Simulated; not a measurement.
# B: forces and stress of a distorted cell

This is elemental B built from a small cell holding one bonded unit and then distorted.

PBE, full-potential LAPW, scalar-relativistic, Dirac core shells, point nucleus. Brillouin zone: 2×2×2 (half-step shift), Fermi–Dirac smearing of 0.15 eV; a denser mesh would shift the values. For a metal, stress, forces and moments on so few k-points can be far from the converged ones. The run is spin-unpolarised. Loosely bonded atoms or small units may carry spin, which this run forbids. Atoms are numbered as listed.

Lattice vectors (Å):
```
-2.0487  1.9699  2.0461
 1.8607 -1.8868  1.7751
 2.1270  1.9651 -1.9631
```

```tsv
atom	x	y	z (fractional)
B1	0.7486	0.3189	0.2939
B2	0.4155	0.3204	0.8909
```

What forces and pressure does this calculation give?


```
atom  Fx (eV/Å)  Fy (eV/Å)  Fz (eV/Å)
  B1      0.797      5.480     -0.533
  B2     -0.797     -5.480      0.533
```

Stress tensor (GPa, compression positive):
```
-11.60   2.38  -9.92
  2.38 -12.10  -4.04
 -9.92  -4.04 -20.71
```

The pressure is -14.81 GPa and the largest force is 5.563 eV/Å.
